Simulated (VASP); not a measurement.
A run of VASP 6.6.1:

Contents of INCAR:

```
SYSTEM = HfGe2
  PREC = Normal
  ENCUT = 520
  EDIFF = 1E-4
  ISMEAR = 0
  SIGMA = 0.15
  LREAL = .False.
  LASPH = .True.
  NELM = 60
  ALGO = Fast
  ISIF = 3
  LWAVE = .False.
  LCHARG = .False.
  GGA = PE
  IBRION = 2
  NSW = 24
  EDIFFG = -0.08
  KPAR = 2
```

The input KPOINTS:

```
regular mesh
0
Gamma
  5 5 3
  0 0 0
```

Contents of POSCAR:

```
HfGe2
1.0
    4.3944226900      0.0000000000      0.0000000000
   -2.1972113500      3.8056816900      0.0000000000
    0.0000000000      0.0000000000      5.6351891400
Hf Ge
2 4
Direct
    0.3333333300      0.6666666700      0.2500000000
    0.6666666700      0.3333333300      0.7500000000
    0.0000000000      0.0000000000      0.0000000000
    0.0000000000      0.0000000000      0.5000000000
    0.3333333300      0.6666666700      0.7500000000
    0.6666666700      0.3333333300      0.2500000000
```

Potentials or basis: VASP PAW PBE potentials, release 64 (Hf_pv, Ge_d).

Launch:

```bash
$ cat potpaw_PBE.64/Hf_pv/POTCAR potpaw_PBE.64/Ge_d/POTCAR > POTCAR
$ mpirun -np 2 vasp_std > vasp.out
```

Hardware: 2 MPI ranks on Intel(R) Xeon(R) 6975P-C (Granite Rapids), with other jobs on the host.

How long does it take, and how much memory?

Wall time 54 s on 2 MPI ranks on Intel(R) Xeon(R) 6975P-C (Granite Rapids) (shared host), peak memory 0.18 GiB a rank. Counts: scf iterations 77, k points 10, ion steps 9.
